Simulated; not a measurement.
Input

```yaml
crystal:
  lattice:
    - [14.0, 0.0, 0.0]
    - [0.0, 14.4, 0.0]
    - [0.0, 0.0, 14.8]
  atoms:
    - { symbol: Th, position: [0.5, 0.5, 0.5], spin: 0.01 }
  symmetry: { detect: false, time_reversal: true }
hamiltonian:
  xc: r2scan
  pseudopotentials:
    kind: paw
    paw:
      Th: "pseudopotentials/Th.paw"
basis:
  ecutwfc: 500
  fft_grid_basis: typed
kpoints:
  mp_grid: { grid: [1, 1, 1], shift: [0, 0, 0] }
magnetization:
  spin_polarized: true
scf:
  occupations: { method: fermi_dirac, width: 0.01 }
```

and its output:

```
Warning: where an SCF of this run starts from atoms to list the orders of its open shells, Th (site 0, from 0) starts with 0.37 μB on its 5f shell, in the place of the 0.01 μB that the deck gives it: an open f shell starts with all that it can hold by Hund's first rule. To start from spheres of the given moment, type scf.initial_density.shell_occupations: []
Engine: dft, aarch64-unknown-linux-gnu
Pseudopotentials: kind: paw
Pseudopotential: Th, paw, valence charge 12, recommended cutoff 500 eV (meta_gga) 
Functional definition: r2SCAN
  parameter k0 = 0.174
  parameter k1 = 0.065
  parameter a1 = 4.9479
  exchange = r2scan_x(k0 = k0, k1 = k1, a1 = a1)
  correlation = r2scan_c
Crystal: 1 atoms, lattice volume = 2983.680 Å³
Basis set: ecut = 500 eV, 75747 PW (Γ), exchange–correlation on 432×432×432 points (64 copies of the dense FFT grid, shifted against one another)
Bands: 11, of which v1, the nominal top of the filled ones, is band 6 counted from 1 (5 counted from 0)
Symmetry: 1 space group operations
k-points: 1
Non-local potential: Th, projectors of the file, l = 0: 3, l = 1: 2, l = 2: 2, l = 3: 3
PAW form: soft (Blöchl's): semilocal exchange-correlation on the pseudo side does not see the compensation charge
PAW frozen core: Th, regenerated for the run's functional (the file was generated under x = pbe(κ = 0.804, μ = 0.2195149727645171), c = pbe(β = 0.06672455060314922))
PAW one-centre angular grid: Th, 974 points (default); XC on 160 Gauss nodes
Initial density: superposition of atomic densities (neutral atoms: chi_scale 0, normalization atom)
Starting moments: Σ|m| = 0.01 μB on 1 of 1 site
Initial wavefunctions: pseudopotential atomic-orbital guess
Functional: x = r2scan, c = r2scan; τ floored in thin density (d = 2e-4 eV/Å³)
iter 1 solved again at ethr=3.41e-4 eV; its pass at ethr=3.10e-3 eV (dr2=4.09e-2 eV) is discarded
SCF iter   1: F=—  HF=-13237.065340 eV  |F-HF|=—  |Δ(HF+E_count)|=         —  Δρ=2.20e-3 (↑2.08e-3 ↓2.20e-3)  dr2=4.13e-2  dr2_τ=4.80e-3  dr2_m=1.20e-1  M=2.000 μB ∫|m|=2.000 μB  β_m=0.30  ethr=3.41e-4  ⟨swp⟩=1.5  Hψ=601  notcnv=0
Mixer restart at iter 1: flushing history
automatic band count: the SCF goes on with 15 bands, as 11 were too few: the levels above may hold too much charge
automatic band count: the SCF goes on with 23 bands, as 15 were too few: the levels above may hold too much charge
spin=Collinear: Resta preconditioning applied to the charge; magnetization (m = ρ↑ − ρ↓) channel mixes plain (no charge-response kernel on spin).
...
SCF iter  32: F=-13238.612966 eV  HF=-13238.612999 eV  |F-HF|=3.29e-5  |Δ(HF+E_count)|=   2.06e-6  Δρ=5.61e-6 (↑5.61e-6 ↓3.05e-6)  dr2=1.69e-6  dr2_τ=2.62e-8  dr2_m=7.00e-8  M=2.000 μB ∫|m|=3.007 μB  β_m=1.00  ethr=2.17e-8  ⟨swp⟩=2.5  Hψ=77  notcnv=0  defer=17  κ⁻¹=3.9e-4(r=8)
SCF iter  33: F=-13238.612971 eV  HF=-13238.613002 eV  |F-HF|=3.07e-5  |Δ(HF+E_count)|=   3.05e-6  Δρ=3.78e-6 (↑3.78e-6 ↓2.19e-6)  dr2=6.73e-7  dr2_τ=1.29e-8  dr2_m=3.29e-8  M=2.000 μB ∫|m|=3.006 μB  β_m=1.00  ethr=1.41e-8  ⟨swp⟩=3.0  Hψ=86  notcnv=0  defer=17  κ⁻¹=6.7e-4(r=8)
SCF iter  34: F=-13238.612976 eV  HF=-13238.612998 eV  |F-HF|=2.18e-5  |Δ(HF+E_count)|=   4.40e-6  Δρ=2.42e-6 (↑2.42e-6 ↓1.62e-6)  dr2=2.67e-7  dr2_τ=5.43e-9  dr2_m=1.32e-8  M=2.000 μB ∫|m|=3.006 μB  β_m=1.00  ethr=5.61e-9  ⟨swp⟩=3.0  Hψ=86  notcnv=0  defer=17  κ⁻¹=5.5e-4(r=8)
SCF iter  35: F=-13238.612978 eV  HF=-13238.612992 eV  |F-HF|=1.37e-5  |Δ(HF+E_count)|=   5.59e-6  Δρ=1.81e-6 (↑1.81e-6 ↓1.15e-6)  dr2=1.45e-7  dr2_τ=3.04e-9  dr2_m=5.28e-9  M=2.000 μB ∫|m|=3.006 μB  β_m=1.00  ethr=2.22e-9  ⟨swp⟩=3.0  Hψ=85  notcnv=0  defer=17  κ⁻¹=2.1e-4(r=8)
SCF iter  36: F=-13238.612977 eV  HF=-13238.612992 eV  |F-HF|=1.52e-5  |Δ(HF+E_count)|=   5.12e-8  Δρ=1.03e-6 (↑1.03e-6 ↓7.21e-7)  dr2=5.51e-8  dr2_τ=7.72e-10  dr2_m=2.97e-9  M=2.000 μB ∫|m|=3.006 μB  β_m=1.00  ethr=1.21e-9  ⟨swp⟩=4.0  Hψ=93  notcnv=0  defer=17  κ⁻¹=9.3e-4(r=8)
SCF iter  37: F=-13238.612980 eV  HF=-13238.612983 eV  |F-HF|=3.09e-6  |Δ(HF+E_count)|=   8.75e-6  Δρ=6.58e-7 (↑6.58e-7 ↓5.02e-7)  dr2=2.25e-8  dr2_τ=2.35e-10  dr2_m=1.01e-9  M=2.000 μB ∫|m|=3.006 μB  β_m=1.00  ethr=4.59e-10  ⟨swp⟩=4.0  Hψ=92  notcnv=0  defer=17  κ⁻¹=1.0e-3(r=8)
SCF iter  38: F=-13238.612980 eV  HF=-13238.612984 eV  |F-HF|=4.38e-6  |Δ(HF+E_count)|=   8.03e-7  Δρ=6.76e-7 (↑6.76e-7 ↓3.20e-7)  dr2=1.82e-8  dr2_τ=2.08e-10  dr2_m=1.96e-9  M=2.000 μB ∫|m|=3.006 μB  β_m=1.00  ethr=1.88e-10  ⟨swp⟩=22.0  Hψ=480  notcnv=0  κ⁻¹=3.1e-4(r=8)
SCF iter  39: F=-13238.612979 eV  HF=-13238.612985 eV  |F-HF|=5.26e-6  |Δ(HF+E_count)|=   6.10e-7  Δρ=3.05e-7 (↑3.05e-7 ↓2.24e-7)  dr2=4.70e-9  dr2_τ=5.32e-11  dr2_m=4.27e-10  M=2.000 μB ∫|m|=3.006 μB  ethr=1.51e-10  ⟨swp⟩=4.5  Hψ=82  notcnv=0
SCF 1 converged in 39 iterations: F = -13238.612979 eV  dr2 = 4.70e-9
at 3 of the mixer's solves, the last at iteration 17, it left a direction of its history that read negative out of its fit and stepped the other way along it
this state was not tested for a lower state beside it, because the mixer in use, unlike msr1, does not test its closes by its own steps (another_mixer; see scf.mixing.algorithm and scf.lower_state_search)
SCF converged after 39 iterations
Magnetization: 2.0000 μB (7.0000 up, 5.0000 down)
Absolute magnetization: 3.0209 μB (∫|ρ↑−ρ↓|, with the PAW one-centre terms)
Spin contamination: 0.6525 ħ² per cell (⟨S²⟩ above its minimum at these occupations)
Per-site moments (μB) at R_I (Å): [(1.9998970546916006, 5.775)]
Free energy (F): -13238.612979 eV
Harris-Foulkes:  -13238.612985 eV  (|F-HF|=5.26e-6)
Internal energy: -13238.612979 eV  (E = F + TS)
E sigma→0 (E₀):  -13238.612979 eV
Fermi energy:    -2.808400 eV
--- Per-component energies (eV) ---
  E_band       = -241.163232
  E_kinetic    = 217.624835
  E_local      = -1538.816024  (includes V_loc(G=0)·N_el)
  E_nonlocal   = 156.921855
  E_hartree    = 571.289292
  E_xc         = -366.561389
  E_vxc        = -187.889565  (∫ρ·V_xc dr)
  E_paw        = -12075.046673  (= ΣΔE_a)
  E_vpaw       = -42.404670  (= ΣTr[D̂ρ^β])
  E_aug_tail   = -0.000000  (compensation charges beyond the density's cutoff)
  E_vtau       = 10.822610  (kinetic-family band-sum trace: ∫τ·v_τ [+ j·A + Jᵃ·Aᵃ] dr)
  E_ewald      = -204.172675
  E_core_change = 0.147799  (= ΣΔE_core)
  E_smearing   = -0.000000  (= −TS)
  E_closure    = 0.000000  (closes the sum)
  Σ components = -13238.612979   (vs F -13238.612979, Δ=0.00e0)
--- Band table (eV) ---
  k-point 0 ↑: bands = ["-45.4303", "-22.9468", "-22.9396", "-22.8827", "-4.2793", "-3.2729", "-3.2457", "-2.3714", "-2.3338", "-2.3291", "-2.3029", "-2.2138", "-2.2066", "-2.1607", "-1.9557", "-1.8532", "-1.7173", "-0.8505", "-0.8469", "-0.3130", "0.2295", "0.8680", "0.9129"]
  k-point 0 ↓: bands = ["-45.2070", "-22.9147", "-22.1129", "-22.1074", "-3.8239", "-2.0831", "-1.9837", "-1.9816", "-1.7238", "-1.7201", "-1.6600", "-1.6529", "-1.4469", "-1.3678", "-1.3409", "-0.7970", "-0.5141", "-0.5023", "0.1911", "0.2062", "0.3366", "0.9491", "1.0025"]
```

The run behind this needed 17 min of wall time on 2 threads (processor not recorded). The program was a development build.
